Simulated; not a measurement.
Method: DFT PBE, scalar-relativistic, plane waves, PAW. All cells share a 420 eV cutoff and Γ-centred k meshes spaced at most about 0.3 Å⁻¹ (about 0.25 or finer for metals, 2π included). No spin polarisation.

Each guess is relaxed in cell and atoms at zero pressure, on a coarse mesh first where it starts far from rest and then on a converged one. The steps can't lower the symmetry of the start, but it can rise. Energies are static (0 K, no zero-point motion).

Two unrelaxed guesses for CdTeSe4:

A.

```
CELL_PARAMETERS angstrom
5.57418 0.00000 0.00000
-2.78709 4.82738 0.00000
0.00000 0.00000 7.67067
ATOMIC_POSITIONS crystal
Cd 0.00000 0.00000 0.00000
Te 0.00000 0.00000 0.50000
Se 0.33333 0.66667 0.70538
Se 0.66667 0.33333 0.70538
Se 0.66667 0.33333 0.29462
Se 0.33333 0.66667 0.29462
```

B.

```
CELL_PARAMETERS angstrom
0.00000 4.37329 4.37329
4.37329 0.00000 4.37329
4.37329 4.37329 0.00000
ATOMIC_POSITIONS crystal
Cd 0.75000 0.75000 0.75000
Te 0.00000 0.00000 0.00000
Se 0.37470 0.37470 0.87589
Se 0.87589 0.37470 0.37470
Se 0.37470 0.37470 0.37470
Se 0.37470 0.87589 0.37470
```

Question: Which guess leads to the lower structure, and by how much?

Answer: A ends lower, by 174 meV/atom. A: P6/mmm at 34.4 Å³/atom → P6/mmm at 24.0 Å³/atom; B: F-43m at 27.9 Å³/atom → F-43m at 23.5 Å³/atom. Counting Se or Te atoms around Cd (for each partner element, those within 1.25 times its shortest distance or 1.15 times the sum of covalent radii, where it is the nearest in units of that sum or under 1.3; the shortest distance is added where it is long for a bond), the end of A has Cd 14 from 3.3 Å and the end of B has Cd 16 from 3.4 Å. End of A. Conventional cell: a = 4.763 Å, c = 7.328 Å. Cd has 12 Se at 3.31 Å and 2 Te at 3.66 Å; Te is surrounded by 12 Se at 3.30 Å and 2 Cd at 3.66 Å; Se has 3 Se at 2.75 Å, 3 Te at 3.30 Å and 3 Cd at 3.31 Å. End of B. Conventional cell: a = 8.265 Å. Cd has 12 Se at 3.42 Å and 4 Te at 3.58 Å; around Te lie 12 Se at 3.43 Å and 4 Cd at 3.58 Å; around Se lie 6 Se at 2.87–2.98 Å, 3 Cd at 3.42 Å and 3 Te at 3.43 Å.

Ends held by symmetry can be saddle points. Neither end is the lowest form computed: that has space group P4/mmm (No. 123) and lies 247 meV/atom below the better end. Even the lowest of the cells shown lies +0.38 eV/atom against the elements. Spin–orbit coupling, which can matter for Te, is left out. Some types were kept out of the candidates beforehand, so the set may lack a known form.
